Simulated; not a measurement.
Method: DFT PBE, scalar-relativistic, plane waves, PAW. Several structures of CdTe₂Pb₃ were relaxed, and the powder pattern of one of them was computed from 10° to 70° in 2θ (λ = 1.5406 Å; lines under 1 % are left out).

Cu Kα1 powder pattern (kinematic, no thermal factors).
| 2θ (°) | relative intensity |
| --- | --- |
| 19.25 | 3 |
| 21.54 | 15 |
| 27.33 | 8 |
| 27.35 | 17 |
| 29.00 | 62 |
| 29.04 | 100 |
| 33.64 | 92 |
| 35.04 | 1 |
| 39.06 | 58 |
| 40.28 | 12 |
| 43.85 | 3 |
| 45.04 | 5 |
| 48.29 | 17 |
| 48.33 | 4 |
| 49.38 | 58 |
| 53.43 | 1 |
| 56.43 | 20 |
| 57.32 | 25 |
| 60.10 | 8 |
| 60.15 | 2 |
| 61.11 | 1 |
| 63.82 | 3 |
| 64.69 | 26 |
| 64.71 | 21 |
| 67.25 | 2 |
| 67.33 | 25 |
| 68.14 | 1 |

Task: Which structure gives it?
A.

Space group C2/m (No. 12). a = 6.488 Å, b = 6.461 Å, c = 9.884 Å, α = 90.00°, β = 102.42°, γ = 90.00°
```
atom  site  symmetry       x       y       z
  Cd    2b       2/m  0.0000  0.5000  0.0000
  Te    4i         m  0.7046  0.5000  0.3383
  Pb    2a       2/m  0.0000  0.0000  0.0000
  Pb    4i         m  0.7916  0.5000  0.6719
```

B.

Space group P-4m2 (No. 115). a = 4.608 Å, b = 4.608 Å, c = 9.229 Å, α = 90.00°, β = 90.00°, γ = 90.00°
```tsv
atom	site	symmetry	x	y	z
Cd	1b	-4m2	0.5000	0.5000	0.0000
Te	2g	2mm.	0.5000	0.0000	0.3227
Pb	1a	-4m2	0.0000	0.0000	0.0000
Pb	2g	2mm.	0.5000	0.0000	0.6750
```

C.

Space group P4mm (No. 99). a = 4.096 Å, b = 4.096 Å, c = 11.311 Å, α = 90.00°, β = 90.00°, γ = 90.00°
| atom | site | symmetry | x | y | z |
| --- | --- | --- | --- | --- | --- |
| Cd | 1b | 4mm | 0.5000 | 0.5000 | 0.1729 |
| Te | 1a | 4mm | 0.0000 | 0.0000 | 0.0009 |
| Te | 1b | 4mm | 0.5000 | 0.5000 | 0.5135 |
| Pb | 1a | 4mm | 0.0000 | 0.0000 | 0.6403 |
| Pb | 1a | 4mm | 0.0000 | 0.0000 | 0.3027 |
| Pb | 1b | 4mm | 0.5000 | 0.5000 | 0.8697 |

Result: B. Its strongest line, at 2θ = 29.04°, has d = λ/(2 sin θ) = 3.073 Å and is the (1 1 1) reflection of the conventional P-4m2 cell with a = 4.608 Å, c = 9.229 Å. The others have their strongest lines at 27.6° (A); 32.2° (C).

The cells needn't be stable.
